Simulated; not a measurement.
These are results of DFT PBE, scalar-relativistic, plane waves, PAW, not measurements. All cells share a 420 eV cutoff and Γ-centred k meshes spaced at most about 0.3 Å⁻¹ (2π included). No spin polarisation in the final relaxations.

Temperature and zero-point effects are left out.

Two forms of Sn2GeO3 were relaxed alike.

A.

```
Sn Ge O
1.0
     3.79050    0.00000    0.00000
     0.00000    3.79050    0.00000
     0.00000    0.00000   14.73499
Sn Ge O
4 2 6
Direct
  0.00000 0.00000 0.07582
  0.50000 0.50000 0.26237
  0.50000 0.50000 0.58768
  0.50000 0.50000 0.91465
  0.00000 0.00000 0.40944
  0.00000 0.00000 0.73509
  0.50000 0.00000 0.99569
  0.50000 0.00000 0.34311
  0.50000 0.00000 0.66868
  0.00000 0.50000 0.99569
  0.00000 0.50000 0.34311
  0.00000 0.50000 0.66868
```

B.

```
Sn Ge O
1.0
     4.24805    0.00000    0.00000
     0.00000   10.25204    0.00000
    -0.08173    0.00000    5.06207
Sn Ge O
4 2 6
Direct
  0.75980 0.92014 0.76482
  0.75980 0.57986 0.76482
  0.24020 0.42014 0.23518
  0.24020 0.07986 0.23518
  0.67999 0.25000 0.81264
  0.32001 0.75000 0.18736
  0.27080 0.25000 0.97579
  0.24737 0.91023 0.96481
  0.24737 0.58977 0.96481
  0.75263 0.41023 0.03519
  0.75263 0.08977 0.03519
  0.72920 0.75000 0.02421
```

Task: Which is lower in energy, and by how much?

Result: B is lower, by 14 meV/atom. A has space group P4mm (No. 99), 17.6 Å³/atom and a gap of 0.85 eV on its mesh; B has space group P2_1/m (No. 11), 18.4 Å³/atom and a gap of 0.95 eV. Counting O atoms around Ge and Sn (those within 1.25 times the shortest such distance or 1.15 times the sum of covalent radii, 1.27 where that leaves under three), A has Sn 4, Ge 4 and B has Sn 4, Ge 3. Both come from invented guesses.

Weakly bound directions are ill-defined at this level, which has no dispersion term (P4mm, P2_1/m), and this can change margins and order among such cells. Kohn–Sham gaps at this level usually fall short of measured ones. Cells relaxed within their symmetry can be saddle points.

Run times: of two of the runs behind this (PBE cell relaxation; inputs of 12 atoms), the shorter took 4.6 min of wall time and the longer 6.5 min, on one thread of Arm Neoverse V2. Launch command: `dft run input.yaml --threads 1 --pin off --max-ram 2560MiB --backend cpu --events-out ev --progress --plain --runs-dir out`. The hosts were shared with other jobs. The program was a development build.
